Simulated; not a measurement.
The calculation used DFT PBE, scalar-relativistic, plane waves, PAW. All cells share a 420 eV cutoff and Γ-centred k meshes spaced at most about 0.3 Å⁻¹ (2π included). No spin polarisation.

Temperature and zero-point effects are left out.

Compare these two cells of YAl3N4, each relaxed at this level.

A.

```cif
data_structure
_symmetry_space_group_name_H-M 'P-4m2'
_symmetry_Int_Tables_number 115
_cell_length_a 3.2681
_cell_length_b 3.2681
_cell_length_c 9.2410
_cell_angle_alpha 90.000
_cell_angle_beta 90.000
_cell_angle_gamma 90.000
_cell_volume 98.70
loop_
_atom_site_label
_atom_site_type_symbol
_atom_site_symmetry_multiplicity
_atom_site_Wyckoff_symbol
_atom_site_fract_x
_atom_site_fract_y
_atom_site_fract_z
_atom_site_occupancy
Y1 Y 1 b 0.50000 0.50000 0.00000 1
Al1 Al 2 e 0.00000 0.00000 0.72439 1
Al2 Al 1 c 0.50000 0.50000 0.50000 1
N1 N 2 g 0.50000 0.00000 0.83835 1
N2 N 2 g 0.50000 0.00000 0.38830 1
```

B.

```cif
data_structure
_symmetry_space_group_name_H-M 'I-42m'
_symmetry_Int_Tables_number 121
_cell_length_a 4.6934
_cell_length_b 4.6934
_cell_length_c 8.9360
_cell_angle_alpha 90.000
_cell_angle_beta 90.000
_cell_angle_gamma 90.000
_cell_volume 196.84
loop_
_atom_site_label
_atom_site_type_symbol
_atom_site_symmetry_multiplicity
_atom_site_Wyckoff_symbol
_atom_site_fract_x
_atom_site_fract_y
_atom_site_fract_z
_atom_site_occupancy
Y1 Y 2 b 0.50000 0.50000 0.00000 1
Al1 Al 2 a 0.00000 0.00000 0.00000 1
Al2 Al 4 d 0.50000 0.00000 0.25000 1
N1 N 8 i 0.72119 0.72119 0.36239 1
```

Problem. Which form is favoured at zero pressure, and by what margin per atom?

Solution. B is lower, by 16 meV/atom. A has Y and Al ordered on zinc blende sites, space group P-4m2 (No. 115), 12.3 Å³/atom and a gap of 2.08 eV on its mesh; B has Y and Al ordered on zinc blende sites, space group I-42m (No. 121), 12.3 Å³/atom and a gap of 2.56 eV. Counting N atoms around Al and Y (those within 1.25 times the shortest such distance or 1.15 times the sum of covalent radii), A and B both have Y 4, Al 4. Both come from invented guesses.

Kohn–Sham gaps at this level usually fall short of measured ones. Cells relaxed within their symmetry can be saddle points.
